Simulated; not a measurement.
AgBr (rocksalt): gap against strain (uniaxial along z, other directions held)

Rocksalt AgBr, relaxed with r2SCAN, then strained (uniaxial along z, other directions held; changes of length per length, axes as in the cell below) with the atoms relaxed again within the symmetry that is left. Space group Fm-3m (No. 225), cubic; conventional cell a = 5.785 Å, 24.21 Å³ an atom. Ag has 6 Br at 2.89 Å; Br has 6 Ag at 2.89 Å. (Simulation; spin polarisation is off.)

```yaml
crystal:
  lattice:
    - [0.00000, 2.89273, 2.89273]
    - [2.89273, 0.00000, 2.89273]
    - [2.89273, 2.89273, 0.00000]
  atoms:
    - { symbol: Ag, position: [0.00000, 0.00000, 0.00000] }
    - { symbol: Br, position: [0.50000, 0.50000, 0.50000] }
```

Gaps are the least over each mesh (PBE 8×8×8, r2SCAN 8×8×8, HSE06 6×6×6 when unstrained) and the special points, which keep their unstrained names; stress is the change from the unstrained cell, compression positive.

```tsv
strain (%)	gap, PBE (eV)	gap, r2SCAN (eV)	gap, HSE06 (eV)	edges, HSE06	stress along the strain, r2SCAN (GPa)	energy rise, r2SCAN (meV/atom)
-3.04	0.583	1.200	1.921	L → Γ	+2.49	5.2
0.0	0.678	1.293	2.030	L → Γ	0.00	0.0
+2.0	0.627	1.234	1.973	L → Γ	-1.15	1.9
+2.15	0.624	1.229	1.969	L → Γ	-1.22	2.1
```

Between zero and the nearest strains the slope of the HSE06 gap against strain is +0.036 eV per percent for negative and -0.029 for positive strain; it falls either way, as happens when edge states split or other valleys take over.

The runs are scalar-relativistic, without spin-orbit coupling.

The meshes of the hybrids are coarse, so their gaps aren't converged to the digits shown.

Wall times with 2 atoms in the input: PBE single point (4 runs), 0.94 to 6.2 s each; r2SCAN single point (4 runs), 2.3 to 12 s each; HSE06 single point (4 runs), 31 s to 3.4 min each. They ran on 2 to 4 threads (processor not recorded). Launch command of the longest: `dft run input.yaml --threads 2 --pin off --max-ram 2211MiB --backend cpu --events-out ev --progress --plain --runs-dir out`. This isn't a like-for-like benchmark. The program was a development build.
